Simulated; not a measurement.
ThSb (rocksalt structure)

The computed numbers are results of PBE, scalar-relativistic (no spin polarisation) in a plane-wave PAW code at 420 eV, 7×7×7 k-mesh, Gaussian smearing of 0.05 eV. The datasets are the program's generated set soft_2.

```
CELL_PARAMETERS angstrom
0.00000 3.18476 3.18476
3.18476 0.00000 3.18476
6.36951 6.36951 0.00000
ATOMIC_POSITIONS crystal
Th 0.50000 0.50000 0.25000
Sb 0.00000 0.00000 0.00000
Th 0.50000 0.50000 0.75000
Sb 0.00000 0.00000 0.50000
```

The compound is reported in the structure type of the start.

The cell above (space group Fm-3m at a tolerance of 0.05 Å) comes from a relaxation within its symmetry on a finer mesh. All atoms were then moved at random (spread 0.10 Å) and the cell was relaxed without symmetry at fixed volume.

Task: What does it relax into?

Result: It returns: the energy ends within 0.1 meV/atom of the undisturbed cell and space group Fm-3m is found again (tolerance 0.05 Å). The test covers only distortions that fit this cell.

step (a selection, trial steps included), E − E(end) (meV/atom) and a bar:
```
        1       75.0 ##############################
        2       17.2 #######
        3        0.0 
        4        0.0
```

Scalar-relativistic only: spin–orbit splittings of the heavy atoms' levels are missing. The k-mesh is coarse, so small energy differences aren't converged.

Wall time of the runs with 4 atoms in the input, where recorded: PBE single point, 11 s; PBE fixed-volume relaxation, 5.5 min. They ran on 2 threads (processor not recorded). Launch command: `dft run input.yaml --threads 2 --pin off --max-ram 2662MiB --backend cpu --events-out ev --progress --plain --runs-dir out`. The times give a sense of scale, and aren't a controlled comparison. The program was a development build.
